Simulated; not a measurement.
# Electric field gradients in LiAlSiO4

The cell is a structure deposited in the COD, its atoms then relaxed with PBE in this cell.

```
Li Al Si O
1.0
     6.76600    3.90635    3.01467
    -6.76600    3.90635    3.01467
     0.00000   -7.81270    3.01467
Li Al Si O
6 6 6 24
Direct
  0.23261 0.45555 0.05998
  0.05998 0.23261 0.45555
  0.45555 0.05998 0.23261
  0.77292 0.54208 0.94184
  0.94184 0.77292 0.54208
  0.54208 0.94184 0.77292
  0.72104 0.89924 0.13236
  0.13236 0.72104 0.89924
  0.89924 0.13236 0.72104
  0.20911 0.61438 0.42910
  0.42910 0.20911 0.61438
  0.61438 0.42910 0.20911
  0.27975 0.10004 0.87068
  0.87068 0.27975 0.10004
  0.10004 0.87068 0.27975
  0.79200 0.38574 0.57235
  0.57235 0.79200 0.38574
  0.38574 0.57235 0.79200
  0.35595 0.65038 0.31827
  0.31827 0.35595 0.65038
  0.65038 0.31827 0.35595
  0.66509 0.35165 0.68531
  0.68531 0.66509 0.35165
  0.35165 0.68531 0.66509
  0.67281 0.94114 0.60829
  0.60829 0.67281 0.94114
  0.94114 0.60829 0.67281
  0.31099 0.04328 0.37627
  0.37627 0.31099 0.04328
  0.04328 0.37627 0.31099
  0.96256 0.28148 0.95318
  0.95318 0.96256 0.28148
  0.28148 0.95318 0.96256
  0.03981 0.72981 0.06369
  0.06369 0.03981 0.72981
  0.72981 0.06369 0.03981
  0.58638 0.90672 0.25909
  0.25909 0.58638 0.90672
  0.90672 0.25909 0.58638
  0.40470 0.09090 0.75361
  0.75361 0.40470 0.09090
  0.09090 0.75361 0.40470
```

Atoms are numbered from 1 in the order listed; like atoms form one site, named after its first atom.

Method: Kohn–Sham DFT, r2SCAN, plane waves and PAW, scalar-relativistic, 500 eV cutoff, Γ-centred 4×4×4 k-points, Fermi–Dirac smearing 0.02 eV.

Conventions: |V_zz| ≥ |V_yy| ≥ |V_xx|, η = (V_xx − V_yy)/V_zz, C_Q = eQV_zz/h. Directions are in the Cartesian axes of the cell vectors above, for the atom listed; none is given where the gradient is under 0.02 or η is above 0.95.

```tsv
site	first atom	first shell	V_zz (10²¹ V/m²)	η	direction of V_zz (x, y, z)
Li1	1	4 O at 1.94–2.00 Å; also 3 O at 3.10–3.24 Å	-0.048	0.85	-0.68 0.69 0.23
Li4	4	4 O at 1.95–2.01 Å; also 3 O at 3.07–3.28 Å	0.083	0.64	0.66 0.76 -0.03
Al7	7	4 O at 1.76–1.78 Å	-0.80	0.98	–
Al10	10	4 O at 1.76–1.77 Å	-0.70	0.96	–
Si13	13	4 O at 1.64–1.65 Å	0.54	0.89	0.96 -0.21 -0.19
Si16	16	4 O at 1.63–1.65 Å	-0.79	0.96	–
O19	19	1 Si at 1.63 Å, 1 Al at 1.76 Å, 1 Li at 1.96 Å	6.48	0.47	0.32 0.66 0.68
O22	22	1 Si at 1.64 Å, 1 Al at 1.76 Å, 1 Li at 1.95 Å	6.28	0.51	0.38 0.85 0.37
O25	25	1 Si at 1.65 Å, 1 Al at 1.78 Å, 1 Li at 2.01 Å; also 1 Li at 3.10 Å	6.21	0.68	-0.12 -0.25 0.96
O28	28	1 Si at 1.65 Å, 1 Al at 1.77 Å, 1 Li at 1.95 Å; also 1 Li at 3.10 Å	6.26	0.63	0.06 0.20 0.98
O31	31	1 Si at 1.64 Å, 1 Al at 1.76 Å, 1 Li at 2.00 Å; also 2 Li at 3.07–3.28 Å	6.33	0.62	0.39 0.86 -0.32
O34	34	1 Si at 1.64 Å, 1 Al at 1.77 Å, 1 Li at 2.00 Å; also 2 Li at 3.18–3.24 Å	6.74	0.47	0.37 0.67 -0.64
O37	37	1 Si at 1.64 Å, 1 Al at 1.77 Å, 1 Li at 1.94 Å	6.40	0.66	-0.13 0.99 0.00
O40	40	1 Si at 1.64 Å, 1 Al at 1.76 Å, 1 Li at 1.95 Å	6.59	0.62	0.36 0.93 0.01
```

At O19 and O34 V_zz points along its shortest bond, to Si (within 11°) in each case.

The largest force is 0.3 eV/Å, so the atoms aren't at the calculated equilibrium and relaxing them would move these values. With these PAW files V_zz is typically within 2 to 3 % of all-electron values, but misses above 10 % occur on Al, Li. Where η is near 1 the sign of V_zz means little.

Hardware: 1 thread of Arm Neoverse V2 (aarch64; 32 cores open to the job, memory cap 3.0 GiB, no GPU), a shared host with a load of 0.5 a core. Wall time 5.3 min, CPU time 5.3 min, peak memory 2.2 GiB.
